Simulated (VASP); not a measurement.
## CsBr in VASP 6.6.1, single-point calculation

INCAR

```
LWAVE = .FALSE.
NBANDS = 15
ISIF = 2
GGA = PE
LCHARG = .FALSE.
ENCUT = 520
LASPH = .FALSE.
LREAL = .FALSE.
IBRION = -1
NSW = 0
NELM = 66
PREC = Accurate
ISMEAR = -1
EDIFF = 1E-7
SIGMA = 0.02
```

KPOINTS

```
KPOINTS created by Atomic Simulation Environment
0
Gamma
6 6 6
0 0 0
```

POSCAR

```
Cs Br
 1.0000000000000000
     0.0000000000000000    3.5095860931999998    3.5095860931999998
     3.5095860931999998    0.0000000000000000    3.5095860931999998
     3.5095860931999998    3.5095860931999998    0.0000000000000000
 Cs  Br
   1   1
Cartesian
  0.0000000000000000  0.0000000000000000  0.0000000000000000
  3.5095860931999998  3.5095860931999998  3.5095860931999998
```

The recommended PBE PAW datasets give the neutral cell 16 valence electrons.

Command

```
mpirun -np 1 vasp_std
```

**Question.** How does this run end, and what does it give?

**Answer.** It converged. Results: gap between bands v and c on the k mesh 4.65 eV; least direct gap on the k mesh 4.66 eV; pressure 2.4 GPa. Band v is the last that the valence electrons fill when counted band by band, and c is the next.

OSZICAR

```
N       E                     dE             d eps       ncg     rms          rms(c)
DAV:   1     0.935935891229E+02    0.93594E+02   -0.64593E+03   480   0.900E+02
DAV:   2     0.162383677194E+01   -0.91970E+02   -0.83155E+02   703   0.151E+02
DAV:   3    -0.618257876394E+01   -0.78064E+01   -0.77774E+01   620   0.499E+01
DAV:   4    -0.625418115929E+01   -0.71602E-01   -0.71589E-01   543   0.566E+00
DAV:   5    -0.625462210027E+01   -0.44094E-03   -0.44093E-03   648   0.461E-01    0.198E+00
DAV:   6    -0.601237015074E+01    0.24225E+00   -0.28282E-01   578   0.263E+00    0.114E+00
DAV:   7    -0.599431611746E+01    0.18054E-01   -0.15079E-01   592   0.184E+00    0.657E-01
DAV:   8    -0.600808676025E+01   -0.13771E-01   -0.14874E-02   487   0.742E-01    0.116E-01
DAV:   9    -0.600890091017E+01   -0.81415E-03   -0.18111E-03   606   0.228E-01    0.803E-02
DAV:  10    -0.600935466289E+01   -0.45375E-03   -0.57490E-04   480   0.132E-01    0.319E-02
DAV:  11    -0.600936730892E+01   -0.12646E-04   -0.64930E-05   571   0.445E-02    0.622E-03
DAV:  12    -0.600937312512E+01   -0.58162E-05   -0.10676E-05   508   0.218E-02    0.384E-03
DAV:  13    -0.600937314956E+01   -0.24435E-07   -0.98065E-07   627   0.468E-03
   1 F= -.60093731E+01 E0= -.60093731E+01  d E =-.645220E-11
```

On sound settings PBE gives a gap of 4.65 eV on its mesh and a pressure of 2.4 GPa for the intended cell.

Timing: the VASP run behind this (2 atoms in its input) took 9.2 s of wall time on one MPI rank of Intel Xeon 6975P-C. The host was shared with other jobs, which can slow a run.
